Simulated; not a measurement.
The cell is an ordered 8-atom cell of AlGa3Sb4 on the zincblende lattice (I-42m); cell and atoms were relaxed with r2SCAN. Space group I-42m (No. 121), tetragonal; a = 6.145 Å, c = 12.289 Å in the conventional setting, 29.01 Å³ an atom. Al has 4 Sb at 2.67 Å; Sb has 3 Ga at 2.66 Å and 1 Al at 2.67 Å; Ga has 4 Sb at 2.66 Å.

```cif
data_structure
_symmetry_space_group_name_H-M 'P 1'
_symmetry_Int_Tables_number 1
_cell_length_a 7.5258
_cell_length_b 7.5258
_cell_length_c 7.5258
_cell_angle_alpha 131.806
_cell_angle_beta 131.806
_cell_angle_gamma 70.535
_cell_volume 232.04
loop_
_atom_site_label
_atom_site_type_symbol
_atom_site_fract_x
_atom_site_fract_y
_atom_site_fract_z
_atom_site_occupancy
Al1 Al 0.00000 0.00000 0.00000 1
Sb1 Sb 0.37644 0.37644 0.50223 1
Ga1 Ga 0.75000 0.25000 0.50000 1
Sb2 Sb 0.12579 0.62356 0.00000 1
Ga2 Ga 0.50000 0.50000 0.00000 1
Sb3 Sb 0.87421 0.87421 0.49777 1
Ga3 Ga 0.25000 0.75000 0.50000 1
Sb4 Sb 0.62356 0.12579 0.00000 1
```

4 runs of a PAW code on this cell differ in the functional (and in the settings that go with it). Levels are in eV from each run's valence top; v1 is the last filled band, c1 the first empty one.

Run A, mean stress -0.1 GPa (compression positive):
```
point     v4     v3     v2     v1    c1    c2
    Γ  -2.74  -0.01   0.00   0.00  1.62  2.23
    X  -1.22  -1.22  -1.17  -1.17  1.60  1.96
    P  -1.25  -1.25  -1.24  -1.20  2.68  2.71
    N  -2.35  -2.35  -1.38  -1.31  3.48  3.55
    M  -1.79  -1.79  -1.71  -1.71  2.01  2.20
    S  -2.17  -2.16  -1.18  -1.15  2.24  3.52
```

Run B, mean stress 0.0 GPa (compression positive):
```
point     v4     v3     v2     v1    c1    c2
    Γ  -2.55   0.00   0.00   0.00  0.74  1.34
    X  -1.15  -1.14  -1.11  -1.10  0.71  1.08
    P  -1.18  -1.17  -1.17  -1.14  1.73  1.77
    N  -2.20  -2.19  -1.30  -1.24  2.47  2.53
    M  -1.68  -1.68  -1.60  -1.60  1.10  1.29
    S  -2.03  -2.03  -1.12  -1.08  1.33  2.50
```

Run C, mean stress 0.0 GPa (compression positive):
```
point     v4     v3     v2     v1    c1    c2
    Γ  -2.66   0.00   0.00   0.00  1.06  1.63
    X  -1.18  -1.18  -1.14  -1.14  1.03  1.38
    P  -1.21  -1.21  -1.20  -1.17  2.08  2.12
    N  -2.28  -2.28  -1.34  -1.27  2.86  2.92
    M  -1.74  -1.74  -1.65  -1.65  1.41  1.60
    S  -2.11  -2.10  -1.15  -1.11  1.64  2.90
```

Run D, mean stress +1.7 GPa (compression positive):
```
point     v4     v3     v2     v1    c1    c2
    Γ  -2.44   0.00   0.00   0.00  0.31  1.08
    X  -1.09  -1.08  -1.06  -1.05  0.42  0.76
    P  -1.12  -1.11  -1.11  -1.08  1.45  1.49
    N  -2.11  -2.11  -1.25  -1.19  2.22  2.27
    M  -1.61  -1.61  -1.53  -1.53  0.89  1.07
    S  -1.94  -1.94  -1.07  -1.04  1.12  2.20
```

**Question.** Match the runs to PBE, r2SCAN, HSE06, PBE0.

**Answer.** A is PBE0, B is r2SCAN, C is HSE06, D is PBE. In order of the gap: PBE 0.31, r2SCAN 0.71, HSE06 1.03, PBE0 1.60 eV.

Simulation only: spin-unpolarised, and no claim that this is the phase found in nature.

Spin-orbit coupling is left out, which matters wherever the heavy atoms make up the band edges.

The stress of a hybrid is loosely converged in these runs.

Wall time of the runs with 8 atoms in the input: PBE band structure, 11 s; r2SCAN single point, 12 s; PBE relaxation, 25 s; r2SCAN relaxation, 51 s; HSE06 single point, 2.6 min; PBE0 single point, 2.7 min. They ran on 4 threads of Intel Xeon 6975P-C (Granite Rapids). Launch command: `dft run input.yaml --threads 4 --pin off --max-ram 6451MiB --backend cpu --events-out ev --progress --plain --runs-dir out`. The times give a sense of scale, and aren't a controlled comparison. The hosts were shared, and the program was a development build.
